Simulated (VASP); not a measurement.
# SiC (Moissanite) with PBE + D3(BJ): from relaxation to properties, part 2 of 6

How well does PBE + D3(BJ) reproduce what experiment finds for SiC (Moissanite)? The cell is relaxed first, and properties follow on it. Left out of this account: 1 further run (relaxation: it shows nothing beyond the runs told). The start is a cell from a database of measured crystal structures.

VASP 6.6.1, plane waves and PAW; the level of theory is named at each step.

So far, gap on the k-mesh (eV): step 2 (relaxing cell and atoms (PBE + D3(BJ))) 2.17. The relaxed cell has a = 3.073, c = 15.076 Å (conventional setting).

**3. Single point with fields (PBE + D3(BJ))**

Level of this step: PBE with D3(BJ); plane waves and PAW (Si, C) (VASP).

A single point on the relaxed cell gives a clean self-consistent state, with density, ELF and potential written out.

Input file INCAR:

```
SYSTEM = SiC
PREC = Accurate
ENCUT = 520
EDIFF = 1E-06
NELM = 100
ISMEAR = 0
SIGMA = 0.05
LREAL = .FALSE.
ALGO = Normal
GGA = PE
IVDW = 12
NBANDS = 36
LORBIT = 11
LWAVE = .FALSE.
LCHARG = .TRUE.
ISIF = 2
LELF = .TRUE.
LVHAR = .TRUE.
```

Input file POSCAR:

```
SiC
1.0
    3.0729906900      0.0000000000      0.0000000000
   -1.5364953450      2.6612880031      0.0000000000
    0.0000000000      0.0000000000     15.0758547311
Si C
6 6
Direct
    0.0000000000      0.0000000000      0.9997201129
    0.0000000000      0.0000000000      0.4997201129
    0.3333333333      0.6666666667      0.1665062681
    0.6666666667      0.3333333333      0.6665062681
    0.6666666667      0.3333333333      0.3330012172
    0.3333333333      0.6666666667      0.8330012172
    0.3333333333      0.6666666667      0.0415070156
    0.6666666667      0.3333333333      0.5415070156
    0.6666666667      0.3333333333      0.2079938705
    0.3333333333      0.6666666667      0.7079938705
    0.0000000000      0.0000000000      0.3743715157
    0.0000000000      0.0000000000      0.8743715157
```

Input file KPOINTS:

```
Automatic mesh
0
Gamma
7 7 2
0 0 0
```

Potentials, in the order of the species: Si and C (PBE family, release 64).

On the command line:

```console
mpirun -np 8 vasp_std
```

What it wrote:

```text
[banner, memory and clock lines left out]
running    8 mpi-ranks, on    1 nodes
 distrk:  each k-point on    8 cores,    1 groups
 distr:  one band on    1 cores,    8 groups

 POSCAR found type information on POSCAR SiC
 POSCAR found :  2 types and      12 ions
 [... a notice as in an earlier step ...]

 LDA part: xc-table for (Slater+PW92), standard interpolation
|                                                                             |
|           W    W    AA    RRRRR   N    N  II  N    N   GGGG   !!!           |
|           W    W   A  A   R    R  NN   N  II  NN   N  G    G  !!!           |
|           W    W  A    A  R    R  N N  N  II  N N  N  G       !!!           |
|           W WW W  AAAAAA  RRRRR   N  N N  II  N  N N  G  GGG   !            |
|           WW  WW  A    A  R   R   N   NN  II  N   NN  G    G                |
|           W    W  A    A  R    R  N    N  II  N    N   GGGG   !!!           |
|                                                                             |
|     The number of bands has been changed from the values supplied in        |
|     The orbitals not found in the WAVECAR file will be initialized with     |
|     random numbers, which is usually adequate. For correlated               |
|     calculations, however, you should redo the groundstate calculation.     |
|     I found NBANDS = 36. Now, NBANDS = 40.                                  |
|                                                                             |

 POSCAR, INCAR and KPOINTS ok, starting setup
 FFT: planning ... GRIDC
 FFT: planning ... GRID_SOFT
 FFT: planning ... GRID
 WAVECAR not read
 entering main loop
       N       E                     dE             d eps       ncg     rms          rms(c)
DAV:   1     0.112493242343E+03    0.11249E+03   -0.21448E+04  1280   0.107E+03
DAV:   2    -0.904811654746E+02   -0.20297E+03   -0.19002E+03  1680   0.198E+02
DAV:   3    -0.101434607063E+03   -0.10953E+02   -0.10875E+02  1728   0.417E+01
DAV:   4    -0.101573131197E+03   -0.13852E+00   -0.13830E+00  1672   0.550E+00
DAV:   5    -0.101575464572E+03   -0.23334E-02   -0.23328E-02  1648   0.678E-01    0.218E+01
DAV:   6    -0.906143433608E+02    0.10961E+02   -0.28106E+01  1648   0.189E+01    0.983E+00
DAV:   7    -0.903757296076E+02    0.23861E+00   -0.34873E+00  1688   0.673E+00    0.417E+00
DAV:   8    -0.903285279202E+02    0.47202E-01   -0.19797E-01  1544   0.166E+00    0.137E+00
DAV:   9    -0.903229089612E+02    0.56190E-02   -0.30085E-02  1608   0.758E-01    0.182E-01
DAV:  10    -0.903236187280E+02   -0.70977E-03   -0.23798E-03  1656   0.192E-01    0.948E-02
DAV:  11    -0.903237770364E+02   -0.15831E-03   -0.29523E-04  1528   0.866E-02    0.200E-02
DAV:  12    -0.903237780652E+02   -0.10288E-05   -0.12965E-05  1648   0.151E-02    0.904E-03
DAV:  13    -0.903237793944E+02   -0.13292E-05   -0.14798E-06  1200   0.537E-03    0.217E-03
DAV:  14    -0.903237798374E+02   -0.44296E-06   -0.32770E-07   976   0.230E-03
   1 F= -.93960396E+02 E0= -.93960396E+02  d E =-.203396E-12
```

Run time: 8.8 s. Hardware: 8 MPI ranks of Intel Xeon Platinum 8375C at 2.90GHz (Ice Lake), shared host; peak memory 1.2 GiB; 60 s of CPU time.

Parts of OUTCAR (step 3):

```text
  LATTYP: Found a hexagonal cell.
 ALAT       =     3.0729906900
 C/A-ratio  =     4.9059226831

 Found     16 irreducible k-points:

   k-points           NKPTS =     16   k-points in BZ     NKDIM =     16   number of bands    NBANDS=     40

   ENCUT  =  520.0 eV  38.22 Ry    6.18 a.u.   5.71  5.71 28.03*2*pi/ulx,y,z

   NELECT =      48.0000    total number of electrons

 E-fermi :   8.4654

 k-point     1 :       0.0000    0.0000    0.0000
  band No.  band energies     occupation
    ...
     20       7.9304      2.00000
     21       7.9304      2.00000
     22       8.1975      2.00000
     23       8.2322      2.00000
     24       8.2322      2.00000
     25      13.4692      0.00000
     26      13.6387      0.00000
     27      14.0524      0.00000
     28      14.5628      0.00000
     29      14.6184      0.00000
    ...

 k-point     2 :       0.1429   -0.0000    0.0000
  band No.  band energies     occupation
    ...
     20       7.1386      2.00000
     21       7.5658      2.00000
     22       7.6116      2.00000
     23       7.9738      2.00000
     24       8.0662      2.00000
     25      13.2939      0.00000
     26      13.6869      0.00000
     27      13.7113      0.00000
     28      14.3920      0.00000
     29      14.7632      0.00000
    ...

 Edisp (eV)   -3.63662

  Total       0.00398     0.00398     0.00831     0.00000     0.00000    -0.00000
  in kB       0.05175     0.05175     0.10801     0.00000     0.00000    -0.00000
  external pressure =        0.07 kB  Pullay stress =        0.00 kB

  energy-cutoff  :      520.00
  volume of cell :      123.29
      direct lattice vectors                 reciprocal lattice vectors
     3.072990690  0.000000000  0.000000000     0.325415890  0.187878952  0.000000000
    -1.536495345  2.661288003  0.000000000     0.000000000  0.375757903  0.000000000
     0.000000000  0.000000000 15.075854731     0.000000000  0.000000000  0.066331231

 POSITION                                       TOTAL-FORCE (eV/Angst)
 -----------------------------------------------------------------------------------
      0.00000      0.00000     15.07164        -0.000000      0.000000      0.000016
      0.00000      0.00000      7.53371         0.000000     -0.000000      0.000016
     -0.00000      1.77419      2.51022        -0.000000      0.000000      0.000694
      1.53650      0.88710     10.04815         0.000000     -0.000000      0.000694
      1.53650      0.88710      5.02028        -0.000000     -0.000000     -0.000149
     -0.00000      1.77419     12.55821         0.000000      0.000000     -0.000149
     -0.00000      1.77419      0.62575         0.000000     -0.000000     -0.000435
      1.53650      0.88710      8.16368        -0.000000      0.000000     -0.000435
      1.53650      0.88710      3.13569         0.000000     -0.000000      0.000205
     -0.00000      1.77419     10.67361         0.000000      0.000000      0.000205
      0.00000      0.00000      5.64397        -0.000000     -0.000000     -0.000331
      0.00000      0.00000     13.18190         0.000000      0.000000     -0.000331
 -----------------------------------------------------------------------------------
    total drift:                               -0.000000     -0.000000      0.000126

  FREE ENERGIE OF THE ION-ELECTRON SYSTEM (eV)
  ---------------------------------------------------
  free  energy   TOTEN  =       -93.9603964147 eV

  energy  without entropy=      -93.9603964147  energy(sigma->0) =      -93.96039641

 total charge
# of ion       s       p       d       tot
------------------------------------------
    1        0.708   0.976   0.000   1.684
    2        0.708   0.976   0.000   1.684
    3        0.708   0.977   0.000   1.685
    4        0.708   0.977   0.000   1.685
    5        0.709   0.974   0.000   1.683
    6        0.709   0.974   0.000   1.683
    7        0.838   1.715   0.000   2.553
    8        0.838   1.715   0.000   2.553
    9        0.838   1.716   0.000   2.554
   10        0.838   1.716   0.000   2.554
   11        0.839   1.717   0.000   2.555
   12        0.839   1.717   0.000   2.555
--------------------------------------------------
tot          9.279  16.151   0.000  25.430

[... 3 parts as in an earlier step ...]

[... 7 further parts left out ...]
```

Numbers from this step:

```yaml
electronic_steps: 14
bands: 40
free_energy_toten: -93.9604 eV
fermi_energy: 8.465 eV
pressure: 0.007050 GPa
```

Valence electrons inside each PAW sphere by angular momentum. Sphere charges, by row:

```
atom  s (e)  p (e)  d (e)  tot (e)
 Si1  0.708  0.976      0    1.684
 Si2  0.708  0.976      0    1.684
 Si3  0.708  0.977      0    1.685
 Si4  0.708  0.977      0    1.685
 Si5  0.709  0.974      0    1.683
 Si6  0.709  0.974      0    1.683
  C7  0.838  1.715      0    2.553
  C8  0.838  1.715      0    2.553
  C9  0.838  1.716      0    2.554
 C10  0.838  1.716      0    2.554
 C11  0.839  1.717      0    2.555
 C12  0.839  1.717      0    2.555
```

Valence density in the ac plane at fractional y = 0.000, with atoms of Si and C within 0.2 Å of it. It is the smooth field of the valence electrons, not physical close to the nuclei.

Values in e/Å³, 24 rows by 16 columns, each cell a mean:
```
0.3 0.3 0.3 0.3 0.3 0.3 0.2 0.2 0.2 0.2 0.2 0.3 0.3 0.3 0.3 0.3
1.0 1.0 0.8 0.5 0.4 0.2 0.2 0.1 0.1 0.1 0.2 0.2 0.4 0.5 0.8 1.0
1.6 1.6 1.5 1.1 0.7 0.5 0.3 0.2 0.2 0.2 0.3 0.5 0.7 1.1 1.5 1.6
1.4 1.4 1.3 1.0 0.7 0.5 0.4 0.3 0.3 0.3 0.4 0.5 0.7 1.0 1.3 1.4
0.4 0.4 0.3 0.3 0.3 0.3 0.3 0.2 0.2 0.2 0.3 0.3 0.3 0.3 0.3 0.4
0.1 0.1 0.1 0.1 0.1 0.2 0.2 0.3 0.3 0.3 0.2 0.2 0.1 0.1 0.1 0.1
0.1 0.1 0.1 0.2 0.2 0.4 0.5 0.6 0.7 0.6 0.5 0.4 0.2 0.2 0.1 0.1
0.1 0.1 0.1 0.2 0.3 0.4 0.6 0.7 0.8 0.7 0.6 0.4 0.3 0.2 0.1 0.1
0.1 0.1 0.1 0.1 0.2 0.2 0.3 0.4 0.4 0.4 0.3 0.2 0.2 0.1 0.1 0.1
0.1 0.1 0.1 0.1 0.2 0.2 0.2 0.2 0.3 0.2 0.2 0.2 0.2 0.1 0.1 0.1
0.2 0.3 0.3 0.3 0.4 0.4 0.4 0.4 0.4 0.4 0.4 0.4 0.4 0.3 0.3 0.3
0.0 0.1 0.3 0.4 0.5 0.5 0.5 0.5 0.4 0.5 0.5 0.5 0.5 0.4 0.3 0.1
0.3 0.3 0.3 0.3 0.3 0.3 0.2 0.2 0.2 0.2 0.2 0.3 0.3 0.3 0.3 0.3
1.0 1.0 0.8 0.5 0.4 0.2 0.2 0.1 0.1 0.1 0.2 0.2 0.4 0.5 0.8 1.0
1.6 1.6 1.5 1.1 0.7 0.5 0.3 0.2 0.2 0.2 0.3 0.5 0.7 1.1 1.5 1.6
1.4 1.4 1.3 1.0 0.7 0.5 0.4 0.3 0.3 0.3 0.4 0.5 0.7 1.0 1.3 1.4
0.4 0.4 0.3 0.3 0.3 0.3 0.3 0.2 0.2 0.2 0.3 0.3 0.3 0.3 0.3 0.4
0.1 0.1 0.1 0.1 0.1 0.2 0.2 0.3 0.3 0.3 0.2 0.2 0.1 0.1 0.1 0.1
0.1 0.1 0.1 0.2 0.2 0.4 0.5 0.6 0.7 0.6 0.5 0.4 0.2 0.2 0.1 0.1
0.1 0.1 0.1 0.2 0.3 0.4 0.6 0.7 0.8 0.7 0.6 0.4 0.3 0.2 0.1 0.1
0.1 0.1 0.1 0.1 0.2 0.2 0.3 0.4 0.4 0.4 0.3 0.2 0.2 0.1 0.1 0.1
0.1 0.1 0.1 0.1 0.2 0.2 0.2 0.2 0.3 0.2 0.2 0.2 0.2 0.1 0.1 0.1
0.2 0.3 0.3 0.3 0.4 0.4 0.4 0.4 0.4 0.4 0.4 0.4 0.4 0.3 0.3 0.3
0.0 0.1 0.3 0.4 0.5 0.5 0.5 0.5 0.4 0.5 0.5 0.5 0.5 0.4 0.3 0.1
```
Columns run along a (3.1 Å), rows up along c (15.1 Å). Atoms in or near the plane, at fractional coordinates: Si at (0.00, 0.00), Si at (0.00, 0.50), C at (0.00, 0.37), C at (0.00, 0.87).

ELF in the ac plane at fractional y = 0.000, with atoms of Si and C within 0.2 Å of it. It is the smooth field of the valence electrons, not physical close to the nuclei.

Ten even steps from '_' (0.03) to '@' (0.91), each cell a mean:
```
============----------==========
@@@@@@%%**==..______..==**%%@@@@
::--**%%%%##++--::--++##%%%%**--
--++##%%@@%%##==--==##%%@@%%##++
============----::----==========
________..::==++++++==::..______
______..==**##%%%%%%##**==..____
____..--++%%@@@@@@@@@@%%++--..__
______..::--==++++++==--::..____
____....::----======----::....__
::::==++******************++==::
____--**%%%%%%######%%%%%%**--__
============----------==========
@@@@@@%%**==..______..==**%%@@@@
::--**%%%%##++--::--++##%%%%**--
--++##%%@@%%##==--==##%%@@%%##++
============----::----==========
________..::==++++++==::..______
______..==**##%%%%%%##**==..____
____..--++%%@@@@@@@@@@%%++--..__
______..::--==++++++==--::..____
____....::----======----::....__
::::==++******************++==::
____--**%%%%%%######%%%%%%**--__
```
Columns run along a (3.1 Å), rows up along c (15.1 Å). Atoms in or near the plane, at fractional coordinates: Si at (0.00, 0.00), Si at (0.00, 0.50), C at (0.00, 0.37), C at (0.00, 0.87).

Electrostatic potential energy in the ac plane at fractional y = 0.000, with atoms of Si and C within 0.2 Å of it. With pseudopotentials it is smooth inside the atoms' cores, unlike the true potential.

Ten even steps from '0' (-74 eV) to '9' (3 eV), each cell a mean:
```
1125789999987521
7789999999999987
6547999999999745
6568998888899865
9999998888899999
9999999999999999
9999999999999999
9999998888899999
9999998888999999
9999999999999999
6778999999999877
0004789999987400
1125789999987521
7789999999999987
6547999999999745
6568998888899865
9999998888899999
9999999999999999
9999999999999999
9999998888899999
9999999888899999
9999999999999999
6778999999999877
0004789999987400
```
Columns run along a (3.1 Å; values clipped at the 3rd and 97th percentile), rows up along c (15.1 Å). Atoms in or near the plane, at fractional coordinates: Si at (0.00, 0.00), Si at (0.00, 0.50), C at (0.00, 0.37), C at (0.00, 0.87).

In this run the pressure is 0.01 GPa, small enough to go on.

[end of part 2 of 6]

[Lines on the potential files, build, host, timing and source positions are cut from VASP's logs without a mark.]

[Logs are printed without paths, hosts, clocks, repeated set-up lines and the standing remarks that a program may print on its own settings, such as how far it seeks lower states.]

[Hosts, paths, dates, database ids (printed as entryN), source tags and the programs' standing remarks are cut or masked in the printed files.]

[A measured line is paired with the nearest computed mode of its activity, which favours agreement.]

[In band tables of VASP the shares of atoms and orbitals are scaled to a sum of 1 inside the atoms' spheres.]
